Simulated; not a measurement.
Suppose EuCl₂ takes space group Fm-3m (No. 225), with Eu on 4b; Cl on 8c.

Theory: DFT PBE, scalar-relativistic, plane waves, PAW. Cutoff 420 eV, Γ-centred mesh, Gaussian smearing, collinear spin.

The zero of energy is the elements' standard structures at the same level (Cl₂ as a molecule); no fitted shifts are applied.

Q: Give the relaxed lattice parameters and positions.

A:

Space group Fm-3m (No. 225). a = 6.991 Å, b = 6.991 Å, c = 6.991 Å, α = 90.00°, β = 90.00°, γ = 90.00°
| atom | site | symmetry | x | y | z |
| --- | --- | --- | --- | --- | --- |
| Eu | 4b | m-3m | 0.5000 | 0.0000 | 0.0000 |
| Cl | 8c | -43m | 0.2500 | 0.7500 | 0.7500 |

It has the fluorite type. Around Eu lie 8 Cl at 3.03 Å; Cl has 4 Eu at 3.03 Å and 6 Cl at 3.50 Å.

Q: Where does its energy lie, and is it a metal?

A: The formation energy is −2.426 eV/atom. The gap on the 8×8×8 mesh of the 3-atom cell is 1.17 eV, the net moment per atom is 2.33 μB and the moment by site is Eu 6.9 μB. Whether it is stable depends on the other phases of the system, which aren't compared here.

The last run used collinear spin and Gaussian smearing of 0.02 eV. Kohn–Sham gaps at this level usually fall short of measured ones. The 4f shell of Eu is treated without a Hubbard U, which places its levels poorly. Another magnetic order may lie lower. Symmetry constrained the relaxation, so the result can be a saddle point. Site moments count only spheres around the atoms; the net moment includes the space between them.

Wall times with 3 atoms in the input, where recorded: PBE single point, 4.1 s; PBE cell relaxation (2 runs), 6.8 to 21 s each. They ran on one thread of Arm Neoverse V1. Launch command: `dft run input.yaml --threads 1 --pin off --max-ram 2048MiB --backend cpu --events-out ev --progress --plain --runs-dir out`. Each time covers all that its run computed. The hosts were shared, so the times are rough. The program was a development build.
